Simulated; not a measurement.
**Energy ranking of GaGeO₄ structures**

The calculation used DFT PBE, scalar-relativistic, plane waves, PAW. All cells share a 420 eV cutoff and Γ-centred k meshes spaced at most about 0.3 Å⁻¹ (about 0.25 or finer for metals, 2π included). No spin polarisation.

Energies over the elements count from the elements' standard structures at the same level (O₂ as a molecule), with no fitted energy shifts.

Temperature and zero-point effects are left out. Larger cells and other orderings weren't all tried, so the list isn't exhaustive. Weakly bound directions are ill-defined at this level, which has no dispersion term (P-6m2 at 13.6 Å³/atom, P4/mmm, F-43m at 16.9 Å³/atom), and this can change margins and order among such cells. In Cmmm, P-6m2 at 13.6 Å³/atom, P4/mmm, P-6m2 at 12.1 Å³/atom, F-43m at 16.9 Å³/atom and others an odd number of electrons in the primitive cell allows no gap without spin; a larger cell or a magnetic state could open one. A magnetic state wasn't ruled out in cells without spin, among them Cmmm, P-6m2 at 13.6 Å³/atom, P4/mmm, P-6m2 at 12.1 Å³/atom, F-43m at 16.9 Å³/atom and others.

Invented guesses were relaxed alike, and ends that match in structure were merged. ΔE counts from the first row. Coordination counts O atoms around Ga and Ge (those within 1.25 times the shortest such distance or 1.15 times the sum of covalent radii, 1.27 where that leaves under three; the shortest distance is added where it exceeds 1.18 times the sum of covalent radii). The ends were matched against large subsets of the Crystallography Open Database and the Materials Project, so a missing match doesn't prove that a structure is unreported.

```
#          reached from  type and space group  atoms  Å³/atom                        coordination  ΔE (meV/atom)  gap on mesh (eV)  in databases                                                checks
1    NbMoO4 type (Cmmm)         Cmmm (No. 65)      6     10.3                          Ga 6, Ge 6              0              0.00      no match  no imaginary mode at Γ (other wave vectors untested)
2   NbWSe4 type (P-6m2)       P-6m2 (No. 187)      6     13.6                          Ga 6, Ge 6            538              0.00      no match                                                     -
3  AlTlF4 type (P4/mmm)      P4/mmm (No. 123)      6     15.0               Ga 4, Ge 8 from 2.6 Å           1094              0.00      no match                                                     -
4  PrMnNi4 type (P-6m2)       P-6m2 (No. 187)      6     12.1              Ga 15 from 3.1 Å, Ge 6           1509              0.00      no match                                                     -
5           random cell       F-43m (No. 216)      6     16.9              Ga 4, Ge 12 from 3.1 Å           1896              0.00      no match                                                     -
6  GdDyAl4 type (F-43m)       F-43m (No. 216)      6     11.1  Ga 12 from 2.7 Å, Ge 12 from 2.7 Å           2262              0.00      no match                                                     -
```

The lowest: Space group Cmmm (No. 65), orthorhombic, a = 6.357 Å, b = 6.563 Å, c = 2.956 Å. Ga is surrounded by 6 O at 1.96–2.04 Å; Ge is surrounded by 6 O at 1.89–1.93 Å; around O on a site of symmetry 2mm lie 1 Ge at 1.89 Å and 2 Ga at 1.96 Å; O on a site of symmetry m2m has 2 Ge at 1.93 Å and 1 Ga at 2.04 Å. Its energy over the elements is −1.36 eV/atom. It lies below the elements, which doesn't yet make it stable against other compounds or structures. An observed structure of this formula, if there is one, may be missing.

```
CELL_PARAMETERS angstrom
3.17826 -3.28159 0.00000
3.17826 3.28159 0.00000
0.00000 0.00000 2.95589
ATOMIC_POSITIONS crystal
Ga 0.00000 0.00000 0.00000
Ge 0.50000 0.50000 0.50000
O 0.20259 0.20259 0.50000
O 0.79741 0.79741 0.50000
O 0.68853 0.31148 0.00000
O 0.31148 0.68853 0.00000
```

The second: Space group P-6m2 (No. 187), hexagonal, a = 2.889 Å, c = 11.272 Å. Around Ga lie 6 O at 1.99 Å; around Ge lie 6 O at 2.03 Å; around O on its first site lie 3 Ga at 1.99 Å and 1 O at 2.16 Å; around O on its second site lie 3 Ge at 2.03 Å and 1 O at 2.32 Å. Counting O atoms around Ga and Ge, the first and the second both have Ga 6, Ge 6. Cells relaxed within their symmetry can be saddle points.

```cif
data_structure
_symmetry_space_group_name_H-M 'P-6m2'
_symmetry_Int_Tables_number 187
_cell_length_a 2.8892
_cell_length_b 2.8892
_cell_length_c 11.2724
_cell_angle_alpha 90.000
_cell_angle_beta 90.000
_cell_angle_gamma 120.000
_cell_volume 81.49
loop_
_atom_site_label
_atom_site_type_symbol
_atom_site_symmetry_multiplicity
_atom_site_Wyckoff_symbol
_atom_site_fract_x
_atom_site_fract_y
_atom_site_fract_z
_atom_site_occupancy
Ga1 Ga 1 b 0.00000 0.00000 0.50000 1
Ge1 Ge 1 e 0.66667 0.33333 0.00000 1
O1 O 2 i 0.66667 0.33333 0.59577 1
O2 O 2 g 0.00000 0.00000 0.89720 1
```

Some structure types and database cells were kept out of the candidates from the start, so a known form may be missing.
